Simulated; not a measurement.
**Which arrangement of a defect in cubic perovskite KMgF3 is lowest?**

Calculated with an electronic-structure code (density functional theory, PAW, plane waves); no spin–orbit coupling unless a column names it. Supercell Si2K6Mg8F24, charge 0, a = 7.983 Å, b = 7.983 Å, c = 7.983 Å, α = 90.00°, β = 90.00°, γ = 90.00°, the single k point (¼, ¼, ¼). All starts hold the same atoms, so total energies compare directly. Each was relaxed with PBEsol in a fixed cell; other functionals are single points on PBEsol atoms.

Starts (places in fractions of the cell):
- start 1: Si started on a K site and Si started on a K site, 6.91 Å apart at the start at (0.500, 0.500, 0.500; 0.000, 0.000, 0.000)
- start 2: Si started on a K site and Si started on a K site, 3.99 Å apart at the start at (0.500, 0.500, 0.500; 0.000, 0.500, 0.500)
- start 3: Si started on a K site and Si started on a K site, 5.64 Å apart at the start at (0.500, 0.500, 0.500; 0.000, 0.000, 0.500)

Q: Which start is likely to end lowest, and by about how much?

A: PBEsol: start 2, by 1.38 eV over the next; r²SCAN: start 2, by 1.36 eV over the next; HSE06: start 2, by 1.32 eV over the next.

```
  start  PBEsol energy above the lowest (eV)  r²SCAN energy above the lowest (eV)  HSE06 energy above the lowest (eV)  moment (μB, PBEsol)     nearest atoms at the end (Å)
start 1                                 1.38                                 1.36                                1.32          0 (no spin)   F 1.76, F 1.78, F 1.79, F 2.82
start 2                                 0.00                                 0.00                                0.00          0 (no spin)  F 1.97, F 1.97, Si 2.51, F 2.91
start 3                                 1.51                                 1.52                                1.54          0 (no spin)  F 2.10, F 2.14, F 2.76, Mg 2.80
```

The functionals agree on the lowest. By HSE06 the Boltzmann weight of the second against the lowest is about 2e-07 at 1000 K, before site counts and vibrations. In start 2 an atom moved over 1.2 Å, so the end is another structure than the start's name says.

Nearest atoms count from the first placed atom, else from the first vacant site. Each end is a point of small forces, not tested as a minimum, and a lower structure may exist that no start reached. The ideal cubic host may itself distort, and open points of one kind can be equal by symmetry.

Wall time of the runs with 40 atoms in the input: r2SCAN single point (3 runs), 3 to 3.3 s each; HSE06 single point (3 runs), 8.6 to 9.2 s each; PBEsol relaxation (3 runs), 14 to 26 s each. They ran on one NVIDIA GB300 GPU, with 8 threads of Arm Neoverse V2. Launch command: `dft run in.yaml --threads 8 --pin off --max-ram 118750MiB --runs-dir r --events-out ev --progress --plain --backend cuda --devices 0,`. Each time covers all that its run computed. The machines were shared, so the times are rough. The program was a development build.
